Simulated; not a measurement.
The elements of this relaxed trial crystal are hidden behind letters.

```
lattice vectors (Å)
   3.2986    0.0000    0.0000
  -1.6493    2.8567    0.0000
   0.0000    0.0000    5.9539
fractional positions
X 0.6667 0.3333 0.5000
Z 0.0000 0.0000 0.0000
Q 0.3333 0.6667 0.2267
Q 0.3333 0.6667 0.7733
```

Level of theory: DFT PBE, scalar-relativistic, plane waves, PAW. The final run on the 4-atom cell used 420 eV, a Γ-centred 12×12×6 mesh, 0.10 eV smearing and no spin polarisation.

```
Space group                                : P-6m2 (No. 187)
Conventional cell                          : a = 3.299 Å, c = 5.954 Å
Volume per atom                            : 14.03 Å³
Density                                    : 6.24 g/cm³
Formation energy                           : −2.50 eV/atom
Gap on the 12×12×6 mesh of the 4-atom cell : 0 eV (a metal)
```

Energies are uncorrected and count from the elements' standard states at the same level.

Question: X is an s-block element of period 5, Z is a d-block element of period 5 and Q is a p-block element of period 2. Which elements are they?

Answer: X = Sr, Z = Zr, Q = O, so the formula is SrZrO2. Density times volume gives a mean mass of 6.24 × 14.03/1.6605 = 52.7 u per atom, and this set has 52.7 u. Sr has 6 O at 2.50 Å, 6 Sr at 3.30 Å and 6 Zr at 3.53 Å; Zr has 6 O at 2.33 Å, 6 Zr at 3.30 Å and 6 Sr at 3.53 Å; O is surrounded by 3 Zr at 2.33 Å, 3 Sr at 2.50 Å and 1 O at 2.70 Å. Other sets within the hints have nearly the same mass, so mass alone doesn't settle it; this one was computed.

Symmetry constrained the relaxation, so the result can be a saddle point. Another cell of the same search, in P4/mmm, lies 152 meV/atom lower, so this cell isn't the stable form at this level.

Wall time of the runs with 4 atoms in the input, where recorded: PBE single point, 17 s; PBE cell relaxation (3 runs), 45 to 88 s each. They ran on one thread of Intel Xeon at 2.5 GHz (Skylake/Cascade Lake). Launch command: `dft run input.yaml --threads 1 --pin off --max-ram 2560MiB --backend cpu --events-out ev --progress --plain --runs-dir out`. This isn't a like-for-like benchmark. The hosts were shared, and the program was a development build.
